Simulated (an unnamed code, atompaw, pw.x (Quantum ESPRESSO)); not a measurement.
**From atom to crystal: PAW (atompaw) potential for lithium (Li)**

lithium (Li), PAW, made with atompaw 4.2.0.5 (PBE, scalar-relativistic). Core none, reference 1s2 2s1 2p0. Waves: 1s (bound); 2s (bound); 2p (bound, empty); 2p channel at 4.95 Ry; 3d channel at 0.2 Ry; 3d channel at 1.5 Ry. Local part: bessel scheme, radius 2.60 bohr. Core correction: none. Augmentation charge: besselshape compensation charge, radius 2.50 bohr; PAW radius 3.00 bohr; waves and projectors: bloechl.

Crystal test: bcc Li in pw.x 7.5, no spin, 13³ k-points, Fermi–Dirac smearing 0.01 Ry, cutoffs 40/400 Ry. The reference is all-electron LAPW (unnamed code) with the same functional, mesh and smearing; V0 and B0 come from Birch–Murnaghan fits to the pressures at five volumes. Errors are pseudo minus all-electron; Δ is the rms difference of the E(V) curves that follow from these fits, minima aligned, over ±6 % about the mean V0. Mesh and smearing are coarse, so the numbers serve the comparison and aren't converged zero-temperature values; the lattice is a test structure that the element need not adopt.

| V (Å³/atom) | P all-electron (GPa) | P pseudo (GPa) |
| --- | --- | --- |
| 19.352 | 0.71 | 0.56 |
| 19.862 | 0.30 | 0.23 |
| 20.371 | -0.05 | -0.17 |
| 20.880 | -0.38 | -0.42 |
| 21.390 | -0.67 | -0.69 |

All-electron: a0 = 3.436 Å (V0 = 20.29 Å³/atom), B0 = 13.8 GPa.

Pseudopotential: mean pressure error (GPa): -0.08; a0 (Å): 3.429; a0 error (%): -0.22; B0 error (%): -6.2; Δ (meV/atom): 0.4. The largest radius (3.00 bohr) exceeds half the bond length (2.82 bohr), so the spheres overlap, which is one possible source of error among others.

**Question.** At the middle volume, how do free energy and pressure move when the wave cutoff is lowered (ecutrho held at 400 Ry)?

**Answer.**

```
cutoff (Ry)  shift of F (meV/atom)  shift of P (GPa)
         18                  +10.7             -0.31
         24                   +1.1             +0.02
         32                   +0.2             +0.01
```

The run at the middle volume (84 k-points, 6 iterations) took about 11 s on one core of a shared host (AMD EPYC 7R43 64-Core Processor, 256 threads, 1004 GiB, load 48).
